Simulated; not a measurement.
# ZrH: what a guessed cell relaxes into, part 2 of 2

Aim: relax a trial structure of ZrH and see where it ends.

DFT PBE, scalar-relativistic, plane waves, PAW. The steps go on from the part before.

## (4) Full relaxation

The end of the coarse run is made exact in the group found at a tolerance of 0.06 Å and reduced to its primitive cell.

input.yaml

```yaml
crystal:
  lattice:
    - [4.367126135, 0.0, 0.0]
    - [0.0, 4.367126135, 0.0]
    - [0.0, 0.0, 4.367126135]
  atoms:
    - { symbol: Zr, position: [0.5, 0.0, 0.5] }
    - { symbol: Zr, position: [0.5, 0.5, 0.0] }
    - { symbol: Zr, position: [0.0, 0.5, 0.5] }
    - { symbol: H, position: [0.0, 0.5, 0.0] }
    - { symbol: H, position: [0.0, 0.0, 0.5] }
    - { symbol: H, position: [0.5, 0.0, 0.0] }
basis:
  ecutwfc: 420
kpoints:
  mp_grid: { grid: [8, 8, 8] }
hamiltonian:
  xc: pbe
scf:
  occupations: { method: gaussian, width: 0.1 }
output:
  forces: true
  stress: true
  eigenvalues: true
relax:
  adjacent_minimum: "off"
  f_tol: 0.01
  max_steps: 80
  cell: { stress_tol: 0.05 }
```

Started as:

```sh
$ dft run input.yaml --threads 1 --pin off --max-ram 2048MiB --backend cpu --events-out ev --progress --plain --runs-dir out
```

The log of the run (excerpt; [...] marks lines left out):

```text
Warning: RAYON_NUM_THREADS=1 ignored (pool sized by the plan → 1); use --threads N
[...]
Pseudopotentials: kind: paw
Pseudopotential: Zr, paw, valence charge 12, recommended cutoff 420 eV (normal), Zr.paw
Pseudopotential: H, paw, valence charge 1, recommended cutoff 420 eV (normal), H.paw
Functional definition: PBE
[...]
Crystal: 6 atoms, lattice volume = 83.289 Å³
Basis set: ecut = 420 eV, 1647 PW (Γ), exchange–correlation on 60×60×60 points (8 copies of the dense FFT grid, shifted against one another)
Bands: 26, of which v1, the nominal top of the filled ones, is band 20 counted from 1 (19 counted from 0)
Symmetry: 48 space group operations
Space group: Pm-3m (ITA 221), of the structure as read, at distance tolerance 4.4e-5 Å
k-points: 35 of 512
[...]
SCF iter   1: F=—  HF=-12599.816552 eV  |F-HF|=—  |Δ(HF+E_count)|=         —  Δρ=3.49e-3  dr2=6.88e-3  ethr=1.77e-3  ⟨swp⟩=4.2  Hψ=3653  notcnv=0
[...]
        0.000000      -0.000000      -0.001232
  P = ⅓ Tr σ = -0.0012 GPa (-0.012 kbar)
--- Band table (eV; the first three rows and the last of 35) ---
[... band rows left out ...]
[...]
--- Relaxed structure (3 steps of the walk, 2 accepted, 1 SCFs on fresh bases) ---
  F+E_penalty+E_count = -12599.81734820 eV   max|allowed force component| = 3.780e-30 eV/Å   (the final SCF, on the basis selected at the relaxed cell)
  cell:  # Å, volume = 83.5039 Å³
    - [4.370879655559746, 3.2098832406453934e-35, -3.2098832406453934e-35]
    - [3.2098832406453934e-35, 4.370879655559746, 4.012354050806742e-36]
    - [0.0, 4.012354050806742e-36, 4.370879655559746]
  atoms:
    - { symbol: Zr, position: [0.5, 2.4511841632358336e-47, 0.5] }
    - { symbol: Zr, position: [0.5, 0.5, -2.228417577039368e-48] }
    - { symbol: Zr, position: [5.18082029492496e-47, 0.5, 0.5] }
    - { symbol: H, position: [-2.523537574415973e-46, 0.5, -1.5598004276406483e-47] }
    - { symbol: H, position: [-2.356420510713134e-46, -8.91316916477433e-48, 0.5] }
    - { symbol: H, position: [0.5, -4.233659300786038e-47, -2.2290857682168912e-48] }
```

Run time: 5.3 s. Hardware: 1 thread of AMD EPYC 9R45 (Zen 5), shared host; peak memory 0.44 GiB.

Relaxation path:

| step | energy from step 1 (eV/cell) | largest force component (eV/Å) | pressure (GPa) | volume (Å³) |
| --- | --- | --- | --- | --- |
| 1 | 0.0000 | 0.0000 | 0.24 | 83.29 |
| 2 | 0.0013 | 0.0000 | -0.61 | 84.06 |
| 3 | -0.0001 | 0.0000 | 0.00 | 83.50 |
| 4 | -0.0002 | 0.0000 | 0.00 | 83.50 |

Step 1 is the start. Step 4 repeats the geometry before it on a plane-wave basis chosen anew for that cell, so its energy need not be comparable with the rows above. Step 2 was tried and not accepted.

|  | before | after | change |
| --- | --- | --- | --- |
| a (Å) | 4.367 | 4.371 | +0.1 % |
| b (Å) | 4.367 | 4.371 | +0.1 % |
| c (Å) | 4.367 | 4.371 | +0.1 % |
| volume (Å³/atom) | 13.88 | 13.92 | +0.3 % |
| shortest distance (Å) | 2.184 | 2.185 | +0.1 % |
| space group (0.01 Å) | Pm-3m | Pm-3m | same |

Forces and stress were held to the start's 48 operations: a distortion of lower symmetry was not tested.

## (5) Changed: mp_grid.shift [0.5, 0.5, 0.5], lower_state_search light

input.yaml: that of step 4 with these lines changed.

```diff
@@ -15,3 +15,3 @@
 kpoints:
-  mp_grid: { grid: [8, 8, 8] }
+  mp_grid: { grid: [8, 8, 8], shift: [0.5, 0.5, 0.5] }
 hamiltonian:
@@ -20,6 +20,7 @@
   occupations: { method: gaussian, width: 0.1 }
+  lower_state_search: light
 output:
   forces: true
+  eigenvalues: true
   stress: true
-  eigenvalues: true
 relax:
```

Started as:

```sh
$ dft run input.yaml --threads 1 --pin off --max-ram 2048MiB --backend cpu --events-out ev --progress --plain --runs-dir out
```

The log of the run (excerpt; [...] marks lines left out):

```text
Warning: RAYON_NUM_THREADS=1 ignored (pool sized by the plan → 1); use --threads N
[...]
[... 4 set-up lines as earlier in the session ...]
[...]
Crystal: 6 atoms, lattice volume = 83.289 Å³
Basis set: ecut = 420 eV, 1647 PW (Γ), exchange–correlation on 60×60×60 points (8 copies of the dense FFT grid, shifted against one another)
Bands: 26, of which v1, the nominal top of the filled ones, is band 20 counted from 1 (19 counted from 0)
[... 2 set-up lines as earlier in the session ...]
k-points: 20 of 512
[...]
SCF iter   1: F=—  HF=-12599.811182 eV  |F-HF|=—  |Δ(HF+E_count)|=         —  Δρ=3.48e-3  dr2=6.60e-3  ethr=1.77e-3  ⟨swp⟩=4.2  Hψ=2100  notcnv=0
[...]
--- Band table (eV; the first three rows and the last of 20) ---
[... band rows left out ...]
[...]
--- Relaxed structure (3 steps of the walk, 2 accepted, 1 SCFs on fresh bases) ---
  F+E_penalty+E_count = -12599.81210952 eV   max|allowed force component| = 3.848e-29 eV/Å   (the final SCF, on the basis selected at the relaxed cell)
  cell:  # Å, volume = 83.4574 Å³
    - [4.370068910942563, 0.0, 0.0]
    - [3.2098832406453934e-35, 4.370068910942563, 0.0]
    - [-3.2098832406453934e-35, 0.0, 4.370068910942563]
  atoms:
    - { symbol: Zr, position: [0.49999999999999994, -7.938296046728643e-48, 0.49999999999999994] }
    - { symbol: Zr, position: [0.49999999999999994, 0.49999999999999994, 5.013660661091773e-48] }
    - { symbol: Zr, position: [3.729602604109751e-46, 0.49999999999999994, 0.49999999999999994] }
    - { symbol: H, position: [-3.6070563421520236e-46, 0.49999999999999994, -1.6712202203639254e-48] }
    - { symbol: H, position: [-3.8243053397000924e-46, -1.4623176928184344e-47, 0.49999999999999994] }
    - { symbol: H, position: [0.49999999999999994, -4.595855606000795e-48, -1.8383422424003174e-47] }
```

Run time: 3.4 s. Hardware: 1 thread of AMD EPYC 9R45 (Zen 5), shared host; peak memory 0.39 GiB.

```
    run     ending  energy change  pressure (GPa)  gap (eV)  force (eV/Å)  cycles   time
 step 4  converged              0             0.0      0.00          0.00       -  5.3 s
variant  converged  +0.9 meV/atom             0.0      0.00          0.00       -  3.4 s
```

Changing the k-point mesh and search for lower states moves the energy by +0.9 meV/atom. Cost: 3.4 s against 5.3 s.

## (6) Outcome

What follows sums up all 2 parts. Changes of volume or cell count from the first structure of part 1.

| quantity | value |
| --- | --- |
| symmetry at the end (tolerance 0.05 Å) | space group Pm-3m (No. 221) |
| conventional cell | a = 4.371 Å, b = 4.371 Å, c = 4.371 Å, α = 90.00°, β = 90.00°, γ = 90.00° |
| volume | 13.92 Å³/atom |
| energy over the elements (uncorrected; H, N, O, F and Cl as molecules) | -0.12 eV/atom |
| gap on the mesh | none (metal) |

What this shows: The space group Pm-3m (No. 221) is kept, and the volume per atom grows by 11.3 % from the first guess. It lies below the elements, which doesn't yet make it stable: competing phases were not computed in this session. No finished test with a distortion of lower symmetry is shown, so the end may be a saddle point.
